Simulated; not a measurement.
**4 guesses for CaTaO and where they end**

The calculation used DFT PBE, scalar-relativistic, plane waves, PAW. All cells share a 420 eV cutoff and Γ-centred k meshes spaced at most about 0.3 Å⁻¹ (about 0.25 or finer for metals, 2π included). No spin polarisation in the final relaxations.

Each guess was relaxed in cell and atoms at zero pressure, within the symmetry of its start. Temperature and zero-point effects are left out. Coordination counts O atoms around Ca and Ta (those within 1.25 times the shortest such distance or 1.15 times the sum of covalent radii; the shortest distance is added where it is long for a bond).

```
guess    made from  start group  V start (Å³/atom)  end group  V end (Å³/atom)  coordination at the end  gap on mesh (eV)  E over the lowest end (meV/atom)
    1   CaNiN type     P4_2/mmc               16.5          ?                ?                        ?                 ?                                 ?
    2  CeCdIn type        P-3m1               17.2      P-3m1             20.4               Ca 3, Ta 1                 0                                 0
    3   LuCoC type       P4/mmm               15.3     P4/mmm             16.2               Ca 4, Ta 2                 0                               119
    4   DyCoC type       P4/mmm               15.3     P4/mmm             24.6    Ca 4, Ta 8 from 4.5 Å                 0                              1121
```

Guess 1 as it starts:

```
Ca Ta O
1.0
     3.67666    0.00000    0.00000
     0.00000    3.67666    0.00000
     0.00000    0.00000    7.32581
Ca Ta O
2 2 2
Cartesian
  0.0000 0.0000 5.4944
  0.0000 0.0000 1.8315
  1.8383 1.8383 0.0000
  1.8383 1.8383 3.6629
  1.8383 0.0000 3.6629
  0.0000 1.8383 0.0000
```

Q: Fill in the missing row: what does this guess relax into, and where does it rank?

A: It ends in space group P4_2/mmc (No. 131), with a = 3.973 Å, c = 6.827 Å, 18.0 Å³/atom and no gap. It lies 298 meV/atom over the lowest end, above guess 3 and below guess 4. Counting O atoms around Ca and Ta, this end has Ca 4, Ta 2 and the lowest (guess 2) has Ca 3, Ta 1.

```
Ca Ta O
1.0
     3.97252    0.00000    0.00000
     0.00000    3.97252    0.00000
     0.00000    0.00000    6.82712
Ca Ta O
2 2 2
Direct
  0.00000 0.00000 0.75000
  0.00000 0.00000 0.25000
  0.50000 0.50000 0.00000
  0.50000 0.50000 0.50000
  0.50000 0.00000 0.50000
  0.00000 0.50000 0.00000
```

Formation energies are uncorrected and refer to the elements' standard structures at the same level (O₂ as a molecule).

Q: Is the lowest end bound against the elements?

A: Yes: its formation energy is −1.35 eV/atom. A negative formation energy is needed for stability but isn't enough: competing phases decide.

These runs have no spin–orbit coupling, which can matter for Ta. In P4/mmm at 16.2 Å³/atom, P4/mmm at 24.6 Å³/atom an odd number of electrons in the primitive cell allows no gap without spin; a larger cell or a magnetic state could open one. Cells relaxed within their symmetry can be saddle points. A lower structure may well exist outside this small set. Some candidate types were left out of the draw beforehand, so a known form may be missing.

Run times: 4 of the runs behind this (PBE cell relaxation; inputs of 3 to 6 atoms) took 61 s to 1.9 min of wall time each, on one thread of Intel Xeon Platinum 8259CL (Skylake/Cascade Lake). Launch command: `dft run input.yaml --threads 1 --pin off --max-ram 2560MiB --backend cpu --events-out ev --progress --plain --runs-dir out`. The hosts were shared, and the program was a development build.
